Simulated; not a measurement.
# Polymorphs of Sn2PbO3

Method: DFT PBE, scalar-relativistic, plane waves, PAW. All cells share a 420 eV cutoff and Γ-centred k meshes spaced at most about 0.3 Å⁻¹ (2π included). No spin polarisation.

The zero of energy is the elements' standard structures at the same level (O₂ as a molecule); no fitted shifts are applied. The references include grey tin.

These are static total energies at zero pressure. Only the structures computed here compete, so a lower one can exist. No dispersion correction is applied, so the spacing and binding between layers, chains or molecules are poorly described (Pmmn, C2/m, P4mm, P4/nmm at 20.4 Å³/atom), and this can change margins and order among such cells. These runs have no spin–orbit coupling, which can matter for Pb. Kohn–Sham gaps at this level usually fall short of measured ones. The missing spin–orbit coupling can work the other way here.

Invented guesses were relaxed alike, and ends that match in structure were merged. ΔE counts from the first row. Coordination counts O atoms around Pb and Sn (those within 1.25 times the shortest such distance or 1.15 times the sum of covalent radii, 1.27 where that leaves under three). The ends were matched against large subsets of the Crystallography Open Database and the Materials Project, so a missing match doesn't prove that a structure is unreported.

```csv
#,reached from,type and space group,atoms,Å³/atom,coordination,ΔE (meV/atom),gap on mesh (eV),in databases
1,Pb/Sn ordered on a cell of SnO,Pmmn (No. 59),12,20.1,"Sn 4, Pb 4",0,0.94,no match
2,Pb/Sn ordered on a cell of SnO,C2/m (No. 12),12,20.2,"Sn 4, Pb 4",3,0.97,no match
3,Pb/Sn ordered on a cell of SnO,P4mm (No. 99),12,20.1,"Sn 4, Pb 4",14,0.85,no match
4,a cell proposed by chemical analogy,P4/nmm (No. 129),12,20.4,"Sn 4, Pb 4",24,0.85,no match
5,Pb/Sn ordered on a cell of SnO,P4/nmm (No. 129),12,20.4,"Sn 4, Pb 4",26,0.69,no match
6,a cell proposed by chemical analogy,P4/nmm (No. 129),12,20.4,"Sn 4, Pb 4",26,0.95,no match
```

The first two are tied within the noise. The first: Space group Pmmn (No. 59), orthorhombic, a = 3.964 Å, b = 11.620 Å, c = 5.224 Å. Around Sn lie 4 O at 2.20–2.26 Å; Pb has 4 O at 2.36–2.42 Å; O on a site of symmetry m has 3 Sn at 2.20–2.26 Å, 1 Pb at 2.42 Å and 4 O at 2.69–2.81 Å; O on a site of symmetry mm2 is surrounded by 2 Sn at 2.22 Å, 2 Pb at 2.36 Å and 4 O at 2.81 Å. Its energy over the elements is −1.221 eV/atom. It lies below the elements, which doesn't yet make it stable against other compounds or structures. An observed structure of this formula, if there is one, may be missing.

```cif
data_structure
_symmetry_space_group_name_H-M 'P 1'
_symmetry_Int_Tables_number 1
_cell_length_a 3.9644
_cell_length_b 11.6201
_cell_length_c 5.2243
_cell_angle_alpha 90.000
_cell_angle_beta 90.000
_cell_angle_gamma 90.000
_cell_volume 240.67
loop_
_atom_site_label
_atom_site_type_symbol
_atom_site_fract_x
_atom_site_fract_y
_atom_site_fract_z
_atom_site_occupancy
Sn1 Sn 0.00000 0.83659 0.20644 1
Sn2 Sn 0.00000 0.16341 0.20644 1
Sn3 Sn 0.50000 0.33659 0.79356 1
Sn4 Sn 0.50000 0.66341 0.79356 1
Pb1 Pb 0.00000 0.50000 0.26124 1
Pb2 Pb 0.50000 0.00000 0.73876 1
O1 O 0.00000 0.32837 0.99949 1
O2 O 0.00000 0.67163 0.99949 1
O3 O 0.00000 0.00000 0.98516 1
O4 O 0.50000 0.50000 0.01483 1
O5 O 0.50000 0.82837 0.00051 1
O6 O 0.50000 0.17163 0.00051 1
```

The second: Space group C2/m (No. 12), monoclinic, a = 16.625 Å, b = 5.548 Å, c = 5.258 Å, β = 90.9°. Sn on its first site is surrounded by 4 O at 2.23–2.26 Å; around Sn on its second site lie 4 O at 2.21–2.25 Å; Pb has 4 O at 2.37–2.39 Å; around O on a site of symmetry 1 lie 3 Sn at 2.23–2.26 Å, 1 Pb at 2.37 Å and 4 O at 2.71–2.83 Å; 1 more site not described. Counting O atoms around Pb and Sn, the first and the second both have Sn 4, Pb 4. Shaken at random and relaxed again, row 2 came back. Shaken at random and relaxed again, row 5 came back. Cells without such a test can be saddle points.

```
CELL_PARAMETERS angstrom
8.31260 -2.77416 0.00000
8.31260 2.77416 0.00000
-0.08455 0.00000 5.25753
ATOMIC_POSITIONS crystal
Sn 0.25416 0.25416 0.21484
Sn 0.91627 0.91627 0.20363
Sn 0.74584 0.74584 0.78516
Sn 0.08372 0.08372 0.79637
Pb 0.58380 0.58380 0.25049
Pb 0.41620 0.41620 0.74951
O 0.41335 0.92382 0.01081
O 0.07618 0.58665 0.98919
O 0.76026 0.23974 0.00000
O 0.92382 0.41335 0.01081
O 0.58665 0.07618 0.98919
O 0.23974 0.76026 0.00000
```
